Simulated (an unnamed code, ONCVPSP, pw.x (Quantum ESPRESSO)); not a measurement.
# Equation-of-state test of one ONCV potential (germanium (Ge))

```json
{
 "Element": "Ge",
 "Generator": "ONCVPSP 4.0.1.1 (patched build)",
 "Type": "optimised norm-conserving Vanderbilt (ONCV)",
 "Functional": "PBE",
 "Relativity": "scalar-relativistic",
 "Frozen core": "[Ar] 3d10",
 "Valence charge": "4",
 "Reference configuration": "4s1.5 4p2.5",
 "Partial waves": "4s: rc 2.04 bohr, ncon 4, nbas 7, qcut 4.2 1/bohr, 2 projectors, debl 3.5 Ha; 4p: rc 2.26 bohr, ncon 3, nbas 7, qcut 4.7 1/bohr, 2 projectors, debl 3.6 Ha",
 "Local potential": "polynomial inside 1.58 bohr (lpopt 1, dvloc0 0 Ha)",
 "Core correction": "polynomial model core, fcfact 0.75"
}
```

Atomic tests: cutoffs needed: 7.5 Ha and 15 Ha (the cutoffs (Ha) at which the residual kinetic energy of the hardest occupied pseudo-wave falls to 1 and 0.1 mHa per electron); ghost test: no bound ghost flagged; GHOST(+) flagged for s at 167.5 eV; largest excitation error: -230 meV (all-electron minus pseudo) for 4s1 4p0, out of 4 test configurations.

Crystal test: bcc Ge in pw.x 7.5, no spin, 14³ k-points, Fermi–Dirac smearing 0.01 Ry, cutoffs 50/200 Ry. The lattice is a test structure that the element need not adopt, and mesh and smearing are coarse.

pw.x input:

```
&control
  calculation='scf', prefix='x', pseudo_dir='./', outdir='./tmp', tstress=.true., disk_io='none'
/
&system
  ibrav=0, nat=1, ntyp=1, ecutwfc=50, ecutrho=200, nbnd=9,
  occupations='smearing', smearing='fd', degauss=0.01
/
&electrons
  conv_thr=1e-09, mixing_beta=0.4, electron_maxstep=70
/
ATOMIC_SPECIES
Ge 1.0 Ge.UPF
CELL_PARAMETERS angstrom
  -1.69153811 1.69153811 1.69153811
  1.69153811 -1.69153811 1.69153811
  1.69153811 1.69153811 -1.69153811
ATOMIC_POSITIONS crystal
Ge 0.0000 0.0000 0.0000
K_POINTS automatic
14 14 14 0 0 0
```

```bash
pw.x < Ge.scf.in > Ge.scf.out
```

How does the run end?

It converges; the pressure is -11.72 GPa against -0.33 GPa from all-electron LAPW. This is a poor potential for the solid. The log shows:

```
Message from routine setup:
     using ibrav=0 with symmetry is DISCOURAGED, use correct ibrav instead
     lattice parameter (alat)  =       5.5366  a.u.
     unit-cell volume          =     130.6478 (a.u.)^3
     number of electrons       =         4.00
     number of Kohn-Sham states=            9
     kinetic-energy cutoff     =      50.0000  Ry
     charge density cutoff     =     200.0000  Ry
     scf convergence threshold =      1.0E-09
     Exchange-correlation= PBE
     number of k points=   104  Fermi-Dirac smearing, width (Ry)=  0.0100
     iteration #  1     ecut=    50.00 Ry     beta= 0.40
     total energy              =     -14.13832117 Ry
     estimated scf accuracy    <       0.00020565 Ry
     iteration #  2     ecut=    50.00 Ry     beta= 0.40
     total energy              =     -14.13834938 Ry
     estimated scf accuracy    <       0.00007440 Ry
     iteration #  3     ecut=    50.00 Ry     beta= 0.40
     total energy              =     -14.13835298 Ry
     estimated scf accuracy    <       0.00000067 Ry
     iteration #  4     ecut=    50.00 Ry     beta= 0.40
     the Fermi energy is     7.2295 ev
!    total energy              =     -14.13835316 Ry
     estimated scf accuracy    <          4.1E-10 Ry
     smearing contrib. (-TS)   =      -0.00209628 Ry
     The total energy is F=E-TS. E is the sum of the following terms:
     one-electron contribution =       3.80944932 Ry
     hartree contribution      =       0.08135344 Ry
     xc contribution           =      -8.91913871 Ry
     ewald contribution        =      -9.10792093 Ry
     convergence has been achieved in   4 iterations
          total   stress  (Ry/bohr**3)                   (kbar)     P=     -117.22
     Message from routine punch:
     Nothing written, as per user request (disk_io='none')
```

Cost: one of the runs behind this, made with ONCVPSP, took 4 s of wall time on one thread of Arm Neoverse N1. Command: `oncvpsp.x < Ge.dat > Ge.out`. The machine was shared, so the time is rough.
